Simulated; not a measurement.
Computed with DFT PBE, scalar-relativistic, plane waves, PAW. All cells share a 420 eV cutoff and Γ-centred k meshes spaced at most about 0.3 Å⁻¹ (about 0.25 or finer for metals, 2π included). No spin polarisation.

All energies are static (0 K, no zero-point motion).

Question: Order these relaxed structures of Zr₄Cl by energy, lowest first, with the energy over the lowest of them.
A. Space group I4/mmm (No. 139), tetragonal, a = 5.133 Å, c = 8.251 Å. Around Zr on a site of symmetry 4mm lie 1 Cl at 2.48 Å, 4 Zr at 3.05 Å, 1 Zr at 3.30 Å and 8 Zr at 3.57–3.72 Å; around Zr on a site of symmetry mmm lie 2 Cl at 2.57 Å, 4 Zr at 3.05 Å and 8 Zr at 3.57–3.63 Å; Cl is surrounded by 6 Zr at 2.48–2.57 Å.
B. Space group P2/m (No. 10), monoclinic, a = 6.475 Å, b = 5.098 Å, c = 6.803 Å, β = 102.2°. Zr on its first site has 13 Zr at 2.96–3.88 Å; around Zr on its second site lie 2 Cl at 2.57–2.59 Å, 6 Zr at 2.96–3.25 Å and 7 Zr at 3.49–3.92 Å; around Zr on its third site lie 2 Cl at 2.57–2.58 Å, 6 Zr at 2.92–3.25 Å and 6 Zr at 3.60–3.75 Å; Cl is surrounded by 6 Zr at 2.56–2.59 Å, 1 Cl at 3.13 Å and 1 Cl at 3.34 Å; 1 more site not described.

Answer: A (0 meV/atom), B (38 meV/atom). Counting Zr atoms around Cl (those within 1.25 times the shortest such distance or 1.15 times the sum of covalent radii): A has Cl 6; B has Cl 6. Origin: A, invented; B, invented, then shaken at random and relaxed again. The lowest form computed isn't among them: it has space group P-3m1 (No. 164), 24.0 Å³/atom and lies 192 meV/atom below the best shown.

A magnetic state wasn't ruled out in cells without spin, among them I4/mmm. Cells relaxed within their symmetry can be saddle points. Some candidate types were left out of the draw beforehand, so a known form may be missing.
